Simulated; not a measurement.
Structure: an ordered 8-atom cell of ScAlN2 on the wurtzite lattice (P3m1), at its r2SCAN minimum. Space group P3m1 (No. 156), trigonal; a = 3.304 Å, c = 10.442 Å in the conventional setting, 12.34 Å³ an atom. Al is surrounded by 4 N at 1.89–1.98 Å; Sc is surrounded by 4 N at 2.02–2.13 Å; Al is surrounded by 4 N at 1.88–1.97 Å; Sc is surrounded by 4 N at 2.04–2.15 Å; N is surrounded by 4 Al at 1.89–1.97 Å; N is surrounded by 4 Sc at 2.04–2.13 Å; N is surrounded by 1 Al at 1.88 Å and 3 Sc at 2.02 Å; N is surrounded by 3 Al at 1.98 Å and 1 Sc at 2.15 Å.

```
Al Sc N
1.0
     3.30382    0.00000    0.00000
    -1.65191    2.86119    0.00000
     0.00000    0.00000   10.44164
Al Sc N
2 2 4
Direct
  0.33333 0.66667 0.01130
  0.66667 0.33333 0.23923
  0.33333 0.66667 0.48321
  0.66667 0.33333 0.75566
  0.33333 0.66667 0.19254
  0.33333 0.66667 0.68722
  0.66667 0.33333 0.41906
  0.66667 0.33333 0.96178
```

4 runs of the program on this cell differ in the functional (and in the settings that go with it). Levels are in eV from each run's valence top; v1 is the last filled band, c1 the first empty one.

Run A, mean stress +2.7 GPa (compression positive):
```
point     v4     v3     v2     v1    c1    c2
    Γ  -0.87  -0.42  -0.42  -0.25  3.52  4.86
    M  -0.68  -0.62  -0.37  -0.08  3.43  4.11
    K  -1.06  -1.02  -0.16   0.00  3.12  3.61
```

Run B, mean stress -0.7 GPa (compression positive):
```
point     v4     v3     v2     v1    c1    c2
    Γ  -0.90  -0.39  -0.39  -0.25  4.72  6.30
    M  -0.75  -0.66  -0.42  -0.10  4.67  5.47
    K  -1.14  -1.13  -0.18   0.00  4.39  4.91
```

Run C, mean stress -0.7 GPa (compression positive):
```
point     v4     v3     v2     v1    c1    c2
    Γ  -0.90  -0.39  -0.39  -0.26  5.43  7.04
    M  -0.77  -0.68  -0.43  -0.11  5.41  6.21
    K  -1.15  -1.14  -0.18   0.00  5.12  5.65
```

Run D, mean stress 0.0 GPa (compression positive):
```
point     v4     v3     v2     v1    c1    c2
    Γ  -0.92  -0.45  -0.45  -0.26  4.04  5.32
    M  -0.71  -0.64  -0.39  -0.09  3.82  4.58
    K  -1.08  -1.04  -0.18   0.00  3.50  4.02
```

Q: Match the runs to PBE, r2SCAN, HSE06, PBE0.

A: A is PBE, B is HSE06, C is PBE0, D is r2SCAN. In order of the gap: PBE 3.12, r2SCAN 3.50, HSE06 4.39, PBE0 5.12 eV. The stress vanishes for r2SCAN, which relaxed the cell.

(Calculated; spin-unpolarised; the phase may be known or hypothetical.)

The stress of a hybrid is loosely converged in these runs.

The meshes of the hybrids are coarse, so their gaps aren't converged to the digits shown.

Wall times with 8 atoms in the input: PBE band structure, 7.8 s; r2SCAN single point, 14 s; PBE relaxation, 24 s; r2SCAN relaxation, 28 s; HSE06 single point, 63 s; PBE0 single point, 69 s. They ran on 4 threads of Arm Neoverse V2. Launch command: `dft run input.yaml --threads 4 --pin off --max-ram 6451MiB --backend cpu --events-out ev --progress --plain --runs-dir out`. The times give a sense of scale, and aren't a controlled comparison. The hosts were shared, so the times are rough. The program was a development build.
